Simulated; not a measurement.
This is a relaxation of cell and atoms with the program on Bi2Te2Se placed in the structure of Y2Co2I (space group No. 194); the level of theory is r2SCAN+rVV10. The starting cell comes from a relaxation with PBEsol.

```yaml
crystal:
  lattice:
    - [4.2739779574, 0.0, 0.0]
    - [-2.1369889787, 3.7013734863, 0.0]
    - [0.0, 0.0, 20.0625609446]
  atoms:
    - { symbol: Bi, position: [0.0, 0.0, 0.6562198512] }
    - { symbol: Bi, position: [0.0, 0.0, 0.3437801488] }
    - { symbol: Bi, position: [0.0, 0.0, 0.1562198512] }
    - { symbol: Bi, position: [0.0, 0.0, 0.8437801488] }
    - { symbol: Te, position: [0.6666666667, 0.3333333333, 0.0679766568] }
    - { symbol: Te, position: [0.3333333333, 0.6666666667, 0.9320233432] }
    - { symbol: Te, position: [0.3333333333, 0.6666666667, 0.5679766568] }
    - { symbol: Te, position: [0.6666666667, 0.3333333333, 0.4320233432] }
    - { symbol: Se, position: [0.6666666667, 0.3333333333, 0.75] }
    - { symbol: Se, position: [0.3333333333, 0.6666666667, 0.25] }
kpoints:
  mp_grid: { grid: [6, 6, 2] }
hamiltonian:
  xc: r2scan
  dispersion: rvv10
scf:
  occupations: { method: fermi_dirac, width: 0.03 }
relax:
  f_tol: 0.01
  cell: {}
  max_steps: 120
```

The trajectory has 7 recorded frames, each with positions in Å and forces in eV/Å. The last, and any step after a large change of cell, is solved on a basis re-selected at its cell; pressure is positive in compression.

Step 1: energy 0.0 meV/atom from step 1, largest force component 0.152 eV/Å, pressure +1.00 GPa
```xyz
10
Lattice="4.2740 0.0000 0.0000 -2.1370 3.7014 0.0000 0.0000 0.0000 20.0626" Properties=species:S:1:pos:R:3:forces:R:3 pbc="T T T"
Bi    0.0000    0.0000   13.1655    0.0000    0.0000   -0.0975
Bi    0.0000    0.0000    6.8971    0.0000    0.0000    0.0975
Bi    0.0000    0.0000    3.1342    0.0000    0.0000   -0.0975
Bi    0.0000    0.0000   16.9284    0.0000    0.0000    0.0975
Te    2.1370    1.2338    1.3638    0.0000    0.0000    0.1517
Te    0.0000    2.4676   18.6988    0.0000    0.0000   -0.1517
Te    0.0000    2.4676   11.3951    0.0000    0.0000    0.1517
Te    2.1370    1.2338    8.6675    0.0000    0.0000   -0.1517
Se    2.1370    1.2338   15.0469    0.0000    0.0000    0.0000
Se    0.0000    2.4676    5.0156    0.0000    0.0000    0.0000
```

Step 2: energy -4.4 meV/atom from step 1, largest force component 0.101 eV/Å, pressure -0.48 GPa
```xyz
10
Lattice="4.3212 0.0000 0.0000 -2.1606 3.7423 0.0000 0.0000 0.0000 20.4152" Properties=species:S:1:pos:R:3:forces:R:3 pbc="T T T"
Bi    0.0000    0.0000   13.3969    0.0000    0.0000    0.1011
Bi    0.0000    0.0000    7.0183    0.0000    0.0000   -0.1011
Bi    0.0000    0.0000    3.1893    0.0000    0.0000    0.1011
Bi    0.0000    0.0000   17.2259    0.0000    0.0000   -0.1011
Te    2.1606    1.2474    1.4434    0.0000    0.0000    0.0633
Te    0.0000    2.4948   18.9717    0.0000    0.0000   -0.0633
Te    0.0000    2.4948   11.6510    0.0000    0.0000    0.0633
Te    2.1606    1.2474    8.7641    0.0000    0.0000   -0.0633
Se    2.1606    1.2474   15.3114    0.0000    0.0000    0.0000
Se    0.0000    2.4948    5.1038    0.0000    0.0000    0.0000
```

Step 3: energy -6.6 meV/atom from step 1, largest force component 0.024 eV/Å, pressure -0.07 GPa
```xyz
10
Lattice="4.2971 0.0000 0.0000 -2.1485 3.7214 0.0000 0.0000 0.0000 20.5865" Properties=species:S:1:pos:R:3:forces:R:3 pbc="T T T"
Bi    0.0000    0.0000   13.5369    0.0000    0.0000    0.0136
Bi    0.0000    0.0000    7.0495    0.0000    0.0000   -0.0136
Bi    0.0000    0.0000    3.2437    0.0000    0.0000    0.0136
Bi    0.0000    0.0000   17.3428    0.0000    0.0000   -0.0136
Te    2.1485    1.2405    1.4873    0.0000    0.0000    0.0241
Te    0.0000    2.4809   19.0992    0.0000    0.0000   -0.0241
Te    0.0000    2.4809   11.7805    0.0000    0.0000    0.0241
Te    2.1485    1.2405    8.8060    0.0000    0.0000   -0.0241
Se    2.1485    1.2405   15.4398    0.0000    0.0000    0.0000
Se    0.0000    2.4809    5.1466    0.0000    0.0000    0.0000
```

Step 4: energy -7.0 meV/atom from step 1, largest force component 0.014 eV/Å, pressure -0.11 GPa
```xyz
10
Lattice="4.2829 0.0000 0.0000 -2.1415 3.7091 0.0000 0.0000 0.0000 20.8896" Properties=species:S:1:pos:R:3:forces:R:3 pbc="T T T"
Bi    0.0000    0.0000   13.7584    0.0000    0.0000   -0.0143
Bi    0.0000    0.0000    7.1312    0.0000    0.0000    0.0143
Bi    0.0000    0.0000    3.3136    0.0000    0.0000   -0.0143
Bi    0.0000    0.0000   17.5760    0.0000    0.0000    0.0143
Te    2.1415    1.2364    1.5472    0.0000    0.0000    0.0110
Te    0.0000    2.4727   19.3424    0.0000    0.0000   -0.0110
Te    0.0000    2.4727   11.9920    0.0000    0.0000    0.0110
Te    2.1415    1.2364    8.8976    0.0000    0.0000   -0.0110
Se    2.1415    1.2364   15.6672    0.0000    0.0000    0.0000
Se    0.0000    2.4727    5.2224    0.0000    0.0000    0.0000
```

Step 5 (rejected): energy -6.9 meV/atom from step 1, largest force component 0.068 eV/Å, pressure +0.11 GPa
```xyz
10
Lattice="4.2780 0.0000 0.0000 -2.1390 3.7048 0.0000 0.0000 0.0000 20.8640" Properties=species:S:1:pos:R:3:forces:R:3 pbc="T T T"
Bi    0.0000    0.0000   13.7341    0.0000    0.0000    0.0680
Bi    0.0000    0.0000    7.1299    0.0000    0.0000   -0.0680
Bi    0.0000    0.0000    3.3021    0.0000    0.0000    0.0680
Bi    0.0000    0.0000   17.5618    0.0000    0.0000   -0.0680
Te    2.1390    1.2349    1.5438    0.0000    0.0000   -0.0524
Te    0.0000    2.4699   19.3202    0.0000    0.0000    0.0524
Te    0.0000    2.4699   11.9757    0.0000    0.0000   -0.0524
Te    2.1390    1.2349    8.8882    0.0000    0.0000    0.0524
Se    2.1390    1.2349   15.6480    0.0000    0.0000    0.0000
Se    0.0000    2.4699    5.2160    0.0000    0.0000    0.0000
```

Step 6: energy -7.0 meV/atom from step 1, largest force component 0.003 eV/Å, pressure -0.03 GPa
```xyz
10
Lattice="4.2812 0.0000 0.0000 -2.1406 3.7077 0.0000 0.0000 0.0000 20.8723" Properties=species:S:1:pos:R:3:forces:R:3 pbc="T T T"
Bi    0.0000    0.0000   13.7457    0.0000    0.0000   -0.0024
Bi    0.0000    0.0000    7.1266    0.0000    0.0000    0.0024
Bi    0.0000    0.0000    3.3096    0.0000    0.0000   -0.0024
Bi    0.0000    0.0000   17.5627    0.0000    0.0000    0.0024
Te    2.1406    1.2359    1.5448    0.0000    0.0000   -0.0030
Te    0.0000    2.4718   19.3275    0.0000    0.0000    0.0030
Te    0.0000    2.4718   11.9809    0.0000    0.0000   -0.0030
Te    2.1406    1.2359    8.8914    0.0000    0.0000    0.0030
Se    2.1406    1.2359   15.6542    0.0000    0.0000    0.0000
Se    0.0000    2.4718    5.2181    0.0000    0.0000    0.0000
```

Step 7: energy -7.2 meV/atom from step 1, largest force component 0.003 eV/Å, pressure -0.02 GPa
```xyz
10
Lattice="4.2812 0.0000 0.0000 -2.1406 3.7077 0.0000 0.0000 0.0000 20.8723" Properties=species:S:1:pos:R:3:forces:R:3 pbc="T T T"
Bi    0.0000    0.0000   13.7457    0.0000    0.0000   -0.0025
Bi    0.0000    0.0000    7.1266    0.0000    0.0000    0.0025
Bi    0.0000    0.0000    3.3096    0.0000    0.0000   -0.0025
Bi    0.0000    0.0000   17.5627    0.0000    0.0000    0.0025
Te    2.1406    1.2359    1.5448    0.0000    0.0000   -0.0031
Te    0.0000    2.4718   19.3275    0.0000    0.0000    0.0031
Te    0.0000    2.4718   11.9809    0.0000    0.0000   -0.0031
Te    2.1406    1.2359    8.8914    0.0000    0.0000    0.0031
Se    2.1406    1.2359   15.6542    0.0000    0.0000    0.0000
Se    0.0000    2.4718    5.2181    0.0000    0.0000    0.0000
```

The walk took 6 steps and changed the volume by +4.4 %. The last SCF, on a fresh basis, lies 7.2 meV an atom below the first. At the end: it is hexagonal, P6_3/mmc (No. 194); conventional cell a = 4.281 Å, c = 20.872 Å, 33.13 Å³ an atom. Bi has 3 Te at 3.04 Å and 3 Se at 3.12 Å; Te has 3 Bi at 3.04 Å; Se has 6 Bi at 3.12 Å.

Command: `dft run input.yaml --threads 4 --pin off --max-ram 4608MiB --backend cpu --events-out ev --progress --plain --runs-dir out`.

Q: It ran on 4 threads of Arm Neoverse V1, with other jobs on the host, load about 0.8 per core. About how long did it take, and what peak of host memory did it reach?

A: About 2.3 min, with a peak of 2.3 GiB.

Note: simulated data, non-magnetic, for a generated structure that need not be the stable one.
